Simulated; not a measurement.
Method: DFT PBE, scalar-relativistic, plane waves, PAW. Cutoff 420 eV, Γ-centred meshes of about 0.25 Å⁻¹ or finer for metals and 0.3 Å⁻¹ for insulators (2π included), Gaussian smearing. No spin polarisation.

These are static total energies at zero pressure.

Two forms of Mg2Ga2O3 were relaxed alike.

A.

```
Mg Ga O
1.0
     3.15002    0.00000    0.00000
    -1.57501    2.72800    0.00000
     0.00000    0.00000   10.08338
Mg Ga O
2 2 3
Cartesian
  1.5750 0.9093 8.8636
  0.0000 1.8187 1.2198
  0.0000 1.8187 5.9824
  1.5750 0.9093 4.1010
  0.0000 1.8187 7.7943
  1.5750 0.9093 2.2891
  0.0000 0.0000 0.0000
```

B.

```
Mg Ga O
1.0
     3.03085   -4.77766    0.00000
     3.03085    4.77766    0.00000
     0.00000    0.00000    2.94683
Mg Ga O
2 2 3
Direct
  0.72410 0.27590 0.50000
  0.27590 0.72410 0.50000
  0.78482 0.78482 0.00000
  0.21518 0.21518 0.00000
  0.00000 0.50000 0.00000
  0.50000 0.00000 0.00000
  0.50000 0.50000 0.50000
```

Problem. Which would you expect to be lower, and how large is the difference?

Solution. A is lower, by 170 meV/atom. A has space group P-3m1 (No. 164), 12.4 Å³/atom and no gap on its mesh; B has space group Cmmm (No. 65), 12.2 Å³/atom and no gap. Counting O atoms around Ga and Mg (those within 1.25 times the shortest such distance or 1.15 times the sum of covalent radii; the shortest distance is added where it is long for a bond), A has Mg 6, Ga 1 and B has Mg 5, Ga 4 from 2.3 Å. In A, Mg is surrounded by 6 O at 2.11–2.19 Å; around Ga lies 1 O at 1.81 Å; around O on a site of symmetry 3m lie 1 Ga at 1.81 Å and 3 Mg at 2.11 Å; 1 more site not described. In B, Mg is surrounded by 5 O at 2.13–2.14 Å; Ga is surrounded by 4 O at 2.27–2.40 Å and 1 Ga at 2.61 Å; O on a site of symmetry 2/m is surrounded by 4 Mg at 2.13 Å and 2 Ga at 2.40 Å; 1 more site not described. Both come from trial cells of a structure search, whose lowest cell (C2/m, 12.5 Å³/atom) lies 19 meV/atom below the lower of the two.

A magnetic state wasn't ruled out in cells without spin, among them P-3m1. Trial moments fell under 0.15 μB along the way in P-3m1 and Cmmm; another start might hold them. A has imaginary phonons (to 103i cm⁻¹), so it is a saddle point at this level. Other cells relaxed within their symmetry can be saddle points. Some types were kept out of the candidates beforehand, so the set may lack a known form.

Wall times, where recorded: PBE single point (4 runs, 7 atoms), 5.6 to 11 s each on one thread; PBE cell relaxation (3 runs, 7 to 21 atoms), 61 s to 6.2 min each on 1 to 4 threads; PBE phonon run, 6.3 min on 3 threads. They ran on Intel Xeon 6975P-C (Granite Rapids). Launch command of the longest: `dft run input.yaml --threads 3 --pin off --max-ram 7680MiB --backend cpu --events-out ev --progress --plain --runs-dir out`. This isn't a like-for-like benchmark. The hosts were shared, so the times are rough. The program was a development build.
